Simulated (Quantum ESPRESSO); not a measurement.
Crystal: PdS.

```xyz
2
Lattice="0.0000 2.7279 2.7279 2.7279 0.0000 2.7279 2.7279 2.7279 0.0000" Properties=species:S:1:pos:R:3 pbc="T T T"
Pd    2.7279    2.7279    2.7279
S     0.0000    0.0000    0.0000
```

Measurements of this composition are mostly on another form, of space group No. 84.

| Property | Result |
| --- | --- |
| Program | Quantum ESPRESSO 7.5 |
| Task | Wannier functions |
| Functional | PBE |
| Potentials or basis | GBRV 1.5 PBE |
| Cutoff | 612 eV |
| Density cutoff | 4898 eV |
| k mesh | 6 × 6 × 6 |
| Occupations | fermi-dirac, width 0.05 eV |
| Spin | no spin polarisation |
| Iterations | 0 |
| Mixing beta | 0.5 |
| Most SCF iterations | 120 |
| SCF threshold | 4e-10 Ry |
| k mesh for the Wannier functions | 5 × 5 × 5 |
| Projections | Pd spd, S sp |

Start: atomic projections with disentanglement, frozen window up to 3.0 eV over the reference level; the lowest 3 bands are left out; no minimisation of the spread. The reference level is the Fermi level, or the middle of the gap.

Task: With atomic projections with disentanglement, how many functions result, how localised are they, and how well do they interpolate the bands?

Result: 13 functions with spreads from 0.74 to 2.72 Å², 18.6 Å² in all; they miss the direct bands by 4 meV (root mean square).

Wannier functions:
```
function  nearest atom  distance (Å)  spread (Å²)  on-site energy from the reference level (eV)
       1          1 Pd          0.00         2.40                                          3.84
       2          1 Pd          0.00         2.72                                          8.93
       3          1 Pd          0.00         2.72                                          8.93
       4          1 Pd          0.00         2.72                                          8.93
       5          1 Pd          0.00         0.74                                         -1.82
       6          1 Pd          0.00         0.80                                         -1.69
       7          1 Pd          0.00         0.80                                         -1.69
       8          1 Pd          0.00         0.74                                         -1.82
       9          1 Pd          0.00         0.80                                         -1.69
      10           2 S          0.00         0.85                                        -10.94
      11           2 S          0.00         1.09                                         -0.35
      12           2 S          0.00         1.09                                         -0.35
      13           2 S          0.00         1.09                                         -0.35
```

Parts of the spread (Å²): invariant 11.10, diagonal 0.000, off-diagonal 7.47, total 18.57. Against the direct bands the interpolation misses by 4 meV (root mean square) and 20 meV at most, for states up to 1 eV over the reference level.

Caveat: the k mesh is coarse.

Time and hardware: the Quantum ESPRESSO run behind this (2 atoms in its input) took 1.9 min of wall time on one thread of Arm Neoverse V2. The host was shared, so the time is rough.
